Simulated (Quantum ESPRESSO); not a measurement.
# GaP (F-43m): modes at Γ and the response to a field, part 2 of 4

Aim: the zone-centre modes of GaP (F-43m).

Quantum ESPRESSO 7.5; DFT LDA, scalar-relativistic, plane waves, JTH PAW pseudopotentials.

So far, gap on the k-mesh (eV): step 2 (a probe with smearing) 1.49; step 3 (relaxation) 1.43.

## (5) Zone-centre response

At q = 0 one unit cell holds all displacements; symmetry groups them into irreducible representations that are solved one by one. The response to a field gives ε∞ and the Born charges, which polar modes need.

File ph.in:

```
phonons
&INPUTPH
  prefix = 'x'
  outdir = './tmp'
  fildyn = 'g.dyn'
  tr2_ph = 1.0d-18
  epsil  = .true.
/
0.000000000000 0.000000000000 0.000000000000
```

The run is started by

```console
$ OMP_NUM_THREADS=1 mpirun -n 4 ph.x -nk 4 -in ph.in > ph.out
```

Log:

```text
[banners, grids, parts of the stress and lines that vanish by symmetry left out]
[banner, memory and clock lines left out]
Program PHONON v.7.5

     ./tmp/x.save/

     file Ga.upf: wavefunction(s)  0S 4P 0P 3D 0D renormalized
     file P.upf: wavefunction(s)  0S 0P renormalized

     IMPORTANT: XC functional enforced from input :
     Exchange-correlation= PW
                           (   1   4   0   0   0   0   0)
     Any further DFT definition will be discarded
     Please, verify this is what you really want

     G-vector sticks info

     negative rho (up, down):  7.699E-04 0.000E+00
     Reading collected, re-writing distributed wavefunctions in ./tmp/

     Number and degeneracy of irreps per q-point
       N         xq(1)         xq(2)         xq(3)   N irreps
       1   0.000000000   0.000000000   0.000000000       2
        3   3

     Calculation of q =    0.0000000   0.0000000   0.0000000

     phonons

     bravais-lattice index     =            2
     lattice parameter (alat)  =      10.1867  a.u.
     unit-cell volume          =     264.2674 (a.u.)^3
     number of atoms/cell      =            2
     number of atomic types    =            2
     kinetic-energy cut-off    =      60.0000  Ry
     charge density cut-off    =     480.0000  Ry
     convergence threshold     =      1.0E-18
     beta                      =       0.7000
     number of iterations used =            4
     Exchange-correlation= PW
                           (   1   4   0   0   0   0   0)

     celldm(1)=   10.18672  celldm(2)=    0.00000  celldm(3)=    0.00000
     celldm(4)=    0.00000  celldm(5)=    0.00000  celldm(6)=    0.00000

     crystal axes: (cart. coord. in units of alat)
               a(1) = ( -0.5000  0.0000  0.5000 )
               a(2) = (  0.0000  0.5000  0.5000 )
               a(3) = ( -0.5000  0.5000  0.0000 )

     reciprocal axes: (cart. coord. in units 2 pi/alat)
               b(1) = ( -1.0000 -1.0000  1.0000 )
               b(2) = (  1.0000  1.0000  1.0000 )
               b(3) = ( -1.0000  1.0000 -1.0000 )

     Atoms inside the unit cell:

     Cartesian axes

     site n.  atom      mass           positions (alat units)
        1  Ga     69.7230   tau(    1) = (    0.00000    0.00000    0.00000  )
        2  P      30.9738   tau(    2) = (   -0.25000    0.25000    0.25000  )

     Computing dynamical matrix for
                    q = (   0.0000000   0.0000000   0.0000000 )

     25 Sym.Ops. (with q -> -q+G )

     G cutoff = 1261.6840  (  47183 G-vectors)     FFT grid: ( 54, 54, 54)
     G cutoff =  630.8420  (  16529 G-vectors)  smooth grid: ( 36, 36, 36)
     number of k points=    29
                       cart. coord. in units 2pi/alat
        k(    1) = (   0.0000000   0.0000000   0.0000000), wk =   0.0039062
        k(    2) = (  -0.1250000   0.1250000  -0.1250000), wk =   0.0312500
        k(    3) = (  -0.2500000   0.2500000  -0.2500000), wk =   0.0312500
        [... further k-points left out ...]

     PseudoPot. # 1 for Ga read from file:
     ./pseudo/Ga.upf
     Pseudo is Projector augmented-wave + core cor, Zval = 13.0
     Shape of augmentation charge: BESSEL
     Using radial grid of 1052 points,  6 beta functions with:
                l(1) =   0
                l(2) =   0
                l(3) =   1
                l(4) =   1
                l(5) =   2
                l(6) =   2
     Q(r) pseudized with 0 coefficients

     PseudoPot. # 2 for P  read from file:
     ./pseudo/P.upf
     Pseudo is Projector augmented-wave + core cor, Zval =  5.0
     Shape of augmentation charge: SINC**2
     Using radial grid of  994 points,  4 beta functions with:
                l(1) =   0
                l(2) =   0
                l(3) =   1
                l(4) =   1
     Q(r) pseudized with 0 coefficients

     Mode symmetry, T_d (-43m)  point group:

     Electric field:
     Dielectric constant
     Born effective charges as d Force / d E

     Atomic displacements:
     There are    2 irreducible representations

     Representation     1      3 modes -  To be done

     Representation     2      3 modes -  To be done

     Alpha used in Ewald sum =   2.8000

     negative rho (up, down):  7.699E-04 0.000E+00

     Electric Fields Calculation

      iter #   1   av.it.:   5.9
      thresh= 1.000E-02 alpha_mix =  0.700 |ddv_scf|^2 =  4.822E-08

      iter #   2   av.it.:  13.6
      thresh= 2.196E-05 alpha_mix =  0.700 |ddv_scf|^2 =  3.485E-09

      iter #   3   av.it.:  13.0
      thresh= 5.904E-06 alpha_mix =  0.700 |ddv_scf|^2 =  3.354E-11

      iter #   4   av.it.:  13.8
      thresh= 5.791E-07 alpha_mix =  0.700 |ddv_scf|^2 =  3.448E-13

      iter #   5   av.it.:  13.4
      thresh= 5.872E-08 alpha_mix =  0.700 |ddv_scf|^2 =  1.458E-14

      iter #   6   av.it.:  13.4
      thresh= 1.208E-08 alpha_mix =  0.700 |ddv_scf|^2 =  4.211E-17

      iter #   7   av.it.:  13.9
      thresh= 6.489E-10 alpha_mix =  0.700 |ddv_scf|^2 =  2.064E-18

      iter #   8   av.it.:  14.2
      thresh= 1.437E-10 alpha_mix =  0.700 |ddv_scf|^2 =  1.291E-20

     End of electric fields calculation

          Dielectric constant in cartesian axis

          (      11.563026777       0.000000000       0.000000000 )
          (       0.000000000      11.563026777      -0.000000000 )
          (       0.000000000      -0.000000000      11.563026777 )

          Effective charges (d Force / dE) in cartesian axis without acoustic sum rule applied (asr)

           atom    1  Ga    Mean Z*:        2.05448
      Ex  (        2.05448        0.00000        0.00000 )
      Ey  (        0.00000        2.05448       -0.00000 )
      Ez  (        0.00000       -0.00000        2.05448 )
           atom    2  P     Mean Z*:       -2.17774
      Ex  (       -2.17774       -0.00000       -0.00000 )
      Ey  (        0.00000       -2.17774        0.00000 )
      Ez  (       -0.00000        0.00000       -2.17774 )

          Effective charges Sum: Mean:       -0.12326
             -0.12326        0.00000        0.00000
              0.00000       -0.12326       -0.00000
              0.00000       -0.00000       -0.12326

          Effective charges (d Force / dE) in cartesian axis with asr applied:
           atom    1  Ga    Mean Z*:        2.11611
      E*x (        2.11611        0.00000        0.00000 )
      E*y (        0.00000        2.11611       -0.00000 )
      E*z (        0.00000       -0.00000        2.11611 )
           atom    2  P     Mean Z*:       -2.11611
      E*x (       -2.11611       -0.00000       -0.00000 )
      E*y (       -0.00000       -2.11611        0.00000 )
      E*z (       -0.00000        0.00000       -2.11611 )

     Representation #   1 modes #   1   2   3

     Self-consistent Calculation

      iter #   1   av.it.:   5.1
      thresh= 1.000E-02 alpha_mix =  0.700 |ddv_scf|^2 =  2.424E-08

      iter #   2   av.it.:  13.8
      thresh= 1.557E-05 alpha_mix =  0.700 |ddv_scf|^2 =  1.617E-09

      iter #   3   av.it.:  13.4
      thresh= 4.021E-06 alpha_mix =  0.700 |ddv_scf|^2 =  1.818E-11

      iter #   4   av.it.:  13.5
      thresh= 4.264E-07 alpha_mix =  0.700 |ddv_scf|^2 =  1.069E-13

      iter #   5   av.it.:  13.9
      thresh= 3.270E-08 alpha_mix =  0.700 |ddv_scf|^2 =  3.971E-15

      iter #   6   av.it.:  14.1
      thresh= 6.302E-09 alpha_mix =  0.700 |ddv_scf|^2 =  1.694E-17

[...]
End of self-consistent calculation

     Convergence has been achieved

     Representation #   2 modes #   4   5   6

     Self-consistent Calculation

[...]
iter #   2   av.it.:  13.6
      thresh= 1.059E-04 alpha_mix =  0.700 |ddv_scf|^2 =  1.592E-08

      iter #   3   av.it.:  13.5
      thresh= 1.262E-05 alpha_mix =  0.700 |ddv_scf|^2 =  4.016E-10

      iter #   4   av.it.:  13.6
      thresh= 2.004E-06 alpha_mix =  0.700 |ddv_scf|^2 =  8.656E-12

      iter #   5   av.it.:  13.9
      thresh= 2.942E-07 alpha_mix =  0.700 |ddv_scf|^2 =  5.395E-13

      iter #   6   av.it.:  13.1
      thresh= 7.345E-08 alpha_mix =  0.700 |ddv_scf|^2 =  4.458E-15

      iter #   7   av.it.:  13.6
      thresh= 6.677E-09 alpha_mix =  0.700 |ddv_scf|^2 =  1.148E-16

      iter #   8   av.it.:  14.0
      thresh= 1.071E-09 alpha_mix =  0.700 |ddv_scf|^2 =  6.446E-19

     End of self-consistent calculation

     Convergence has been achieved

     Number of q in the star =    1
     List of q in the star:
          1   0.000000000   0.000000000   0.000000000

          Dielectric constant in cartesian axis

          (      11.563026777       0.000000000       0.000000000 )
          (       0.000000000      11.563026777      -0.000000000 )
          (       0.000000000      -0.000000000      11.563026777 )

          Effective charges (d Force / dE) in cartesian axis without acoustic sum rule applied (asr)

           atom    1  Ga    Mean Z*:        2.05448
      Ex  (        2.05448        0.00000        0.00000 )
      Ey  (        0.00000        2.05448       -0.00000 )
      Ez  (        0.00000       -0.00000        2.05448 )
           atom    2  P     Mean Z*:       -2.17774
      Ex  (       -2.17774       -0.00000       -0.00000 )
      Ey  (        0.00000       -2.17774        0.00000 )
      Ez  (       -0.00000        0.00000       -2.17774 )

          Effective charges Sum: Mean:       -0.12326
             -0.12326        0.00000        0.00000
              0.00000       -0.12326       -0.00000
              0.00000       -0.00000       -0.12326

          Effective charges (d Force / dE) in cartesian axis with asr applied:
           atom    1  Ga    Mean Z*:        2.11611
      E*x (        2.11611        0.00000        0.00000 )
      E*y (        0.00000        2.11611       -0.00000 )
      E*z (        0.00000       -0.00000        2.11611 )
           atom    2  P     Mean Z*:       -2.11611
      E*x (       -2.11611       -0.00000       -0.00000 )
      E*y (       -0.00000       -2.11611        0.00000 )
      E*z (       -0.00000        0.00000       -2.11611 )

     Diagonalizing the dynamical matrix

     q = (    0.000000000   0.000000000   0.000000000 )

 **************************************************************************
     freq (    1) =       0.040081 [THz] =       1.336943 [cm-1]
     freq (    2) =       0.040081 [THz] =       1.336943 [cm-1]
     freq (    3) =       0.040081 [THz] =       1.336943 [cm-1]
     freq (    4) =      10.940913 [THz] =     364.949569 [cm-1]
     freq (    5) =      10.940913 [THz] =     364.949569 [cm-1]
     freq (    6) =      10.940913 [THz] =     364.949569 [cm-1]
 **************************************************************************

     Mode symmetry, T_d (-43m)  point group:

     freq (   1-   3) =          1.3  [cm-1]   --> T_2  G_15 P_4   I+R
     freq (   4-   6) =        364.9  [cm-1]   --> T_2  G_15 P_4   I+R
```

Elapsed: 1.9 min, on 4 MPI ranks of Arm Neoverse V1, shared host; 7.7 min of CPU time.

Read from the output:

| Property | Result |
| --- | --- |
| miss of the charge sum rule | 0.1233 e |
| largest acoustic frequency at the zone centre before the sum rule | 1.34 cm⁻¹ |
| highest optical zone-centre mode (no LO-TO term) | 364.9 cm⁻¹ |
| lowest optical zone-centre mode | 364.9 cm⁻¹ |
| mean high-frequency dielectric constant | 11.56 |
| largest Born charge in size (third of the trace) | 2.178 e |

Born charge (rows field, columns displacement), before the sum rule (e), principal values of the symmetric part by kind of site:

```tsv
atom	atoms with these values	low	middle	high	mean
Ga1	1	2.05	2.05	2.05	2.05
P2	1	-2.18	-2.18	-2.18	-2.18
```

In full for Ga1:

```
2.05 0.00 0.00
0.00 2.05 0.00
0.00 0.00 2.05
```

High-frequency dielectric tensor:

```
11.56  0.00  0.00
 0.00 11.56  0.00
 0.00  0.00 11.56
```

The acoustic modes at Γ come out as far as 1.3 cm⁻¹ from zero, where they should vanish, a small numerical error; the Born charges miss their sum rule by 0.12 e, too much: mesh or cutoff is short for the field response.

## (6) Zone-centre analysis

A rigid shift of the crystal must cost nothing, but grids and finite bases break this; the acoustic sum rule is imposed before the matrix is diagonalised again. With Born charges the intensities follow, and the static dielectric tensor.

File dynmat.in:

```
&INPUT
  fildyn = 'g.dyn'
  asr    = 'simple'
  fileig = 'dynmat.eig'
  lperm  = .true.
/
```

The run is started by

```console
$ dynmat.x -in dynmat.in > dynmat.out
```

Log:

```text
[banner, memory and clock lines left out]
Program DYNMAT v.7.5

     Reading Dynamical Matrix from file g.dyn
     ...Force constants read
     ...epsilon and Z* read
     A direction for q was not specified:TO-LO splitting will be absent

     Polarizability (A^3 units)
     multiply by 0.221190 for Clausius-Mossotti correction
        32.917405    0.000000    0.000000
         0.000000   32.917405   -0.000000
         0.000000   -0.000000   32.917405

     IR activities are in (D/A)^2/amu units

# mode   [cm-1]    [THz]      IR
    1     -0.00   -0.0000    0.0000
    2      0.00    0.0000    0.0000
    3      0.00    0.0000    0.0000
    4    364.95   10.9408    4.8171
    5    364.95   10.9408    4.8171
    6    364.95   10.9408    4.8171

Electronic dielectric permittivity tensor (relative, adimensional)
        11.563027    0.000000    0.000000
         0.000000   11.563027   -0.000000
         0.000000   -0.000000   11.563027

 ... with zone-center polar mode contributions
        13.532886    0.000000    0.000000
         0.000000   13.532886    0.000000
         0.000000    0.000000   13.532886
```

Wall time 0.47 s (1 thread).

Read from the output:

- mean static dielectric constant: 13.53

Unit eigenvectors of the mass-weighted matrix after the sum rule; no LO-TO term. The modes at Γ (shares of kinetic energy by element, %):

```tsv
mode	frequency (cm⁻¹)	symmetry	Ga %	P %
1	0.0	acoustic	69	31
2	0.0	acoustic	69	31
3	0.0	acoustic	69	31
4	365.0	T2	31	69
5	365.0	T2	31	69
6	365.0	T2	31	69
```

Displacements in mode 5 (365.0 cm⁻¹), the largest set to 1:
```
Ga1  0.00  0.00 -0.44
P2   0.00  0.00  1.00
```

Degenerate modes summed, no LO-TO term. Infrared lines, with heights relative to the strongest:

```tsv
position (cm⁻¹)	lines merged	label	IR intensity, relative
365	3	T2	100
```

Static dielectric tensor (ions relaxed, fixed cell):

```
13.53  0.00  0.00
 0.00 13.53  0.00
 0.00  0.00 13.53
```

The rule moves no optical mode by more than 0.1 cm⁻¹.

## (7) The LO-TO splitting (1 0 0)

A longitudinal polar mode sets up a macroscopic field that stiffens it; the term hangs on the direction from which q goes to zero.

File dynmat.in:

```
&INPUT
  fildyn = 'g.dyn'
  asr    = 'simple'
  fileig = 'dynmat.eig'
  q(1)   = 1.0
  q(2)   = 0.0
  q(3)   = 0.0
/
```

The run is started by

```console
$ dynmat.x -in dynmat.in > dynmat.out
```

Log:

```text
[banner, memory and clock lines left out]
Program DYNMAT v.7.5

     Reading Dynamical Matrix from file g.dyn
     ...Force constants read
     ...epsilon and Z* read

     Polarizability (A^3 units)
     multiply by 0.221190 for Clausius-Mossotti correction
        32.917405    0.000000    0.000000
         0.000000   32.917405   -0.000000
         0.000000   -0.000000   32.917405

     IR activities are in (D/A)^2/amu units

# mode   [cm-1]    [THz]      IR
    1      0.00    0.0000    0.0000
    2      0.00    0.0000    0.0000
    3      0.00    0.0000    0.0000
    4    364.95   10.9408    4.8171
    5    364.95   10.9408    4.8171
    6    394.81   11.8361    4.8171
```

Wall time 0.46 s (1 thread).

This step gave:

* highest mode moved by the LO-TO term: 394.8 cm⁻¹

Zone-centre frequencies as printed; negative means imaginary. Modes:

```tsv
mode	frequency (cm⁻¹)
1	0
2	0
3	0
4	364.9
5	364.9
6	394.8
```

The field moves one mode, from 365 to 395 cm⁻¹; the others stay.

## (8) Ground state, volume × 0.94

Bonds stiffen under compression, so frequencies follow the volume; the atoms are not relaxed anew.

File scf.in:

```
&CONTROL
  calculation = 'scf'
  prefix      = 'x'
  outdir      = './tmp'
  pseudo_dir  = './pseudo'
  tprnfor     = .true.
  tstress     = .true.
/
&SYSTEM
  ibrav       = 2
  celldm(1)   = 9.97877367
  nat         = 2
  ntyp        = 2
  ecutwfc     = 60.0
  ecutrho     = 480.0
  occupations = 'fixed'
  nbnd        = 11
/
&ELECTRONS
  conv_thr         = 1.0d-12
  mixing_beta      = 0.7
  electron_maxstep = 100
/
ATOMIC_SPECIES
 Ga     69.7230  Ga.upf
 P      30.9738  P.upf
ATOMIC_POSITIONS crystal
 Ga     0.000000000   0.000000000   0.000000000
 P      0.250000000   0.250000000   0.250000000
K_POINTS automatic
 8 8 8 0 0 0
```

The run is started by

```console
$ OMP_NUM_THREADS=1 mpirun -n 4 pw.x -nk 4 -in scf.in > scf.out
```

Log:

```text
[banners, grids, parts of the stress and lines that vanish by symmetry left out]
[banner, memory and clock lines left out]
Program PWSCF v.7.5

[...]
kinetic-energy cutoff     =      60.0000  Ry
     charge density cutoff     =     480.0000  Ry
     scf convergence threshold =      1.0E-12
[...]
Exchange-correlation= SLA PW NOGX NOGC
                           (   1   4   0   0   0   0   0)
[...]
24 Sym. Ops. (no inversion) found
[...]
number of k points=    29
[...]
End of self-consistent calculation
[...]
highest occupied, lowest unoccupied level (ev):     8.5920    9.8856
!    total energy              =    -325.69470879 Ry
[...]
convergence has been achieved in  11 iterations
[...]
atom    1 type  1   force =     0.00000000    0.00000000    0.00000000
     atom    2 type  2   force =     0.00000000    0.00000000    0.00000000
     Total force =     0.000000     Total SCF correction =     0.000000
[...]
total   stress  (Ry/bohr**3)                   (kbar)     P=       64.38
[...]
XML data file, charge density, pseudopotentials, collected wavefunctions
```

Wall time 6.8 s (4 MPI ranks); 27 s of CPU time.

Numbers from this step:

```
volume per atom   : 18.41 Å³
pressure          : 6.438 GPa
gap on the k-mesh : 1.294 eV
```

(Part 2 of 4 ends here.)

[Host names and launcher messages were left out of these logs when they were recorded.]

[Logs are printed without paths, hosts, clocks, repeated set-up lines and the standing remarks that a program may print on its own settings, such as how far it seeks lower states.]

[Hosts, paths, dates, database ids (printed as entryN), source tags and the programs' standing remarks are cut or masked in the printed files.]
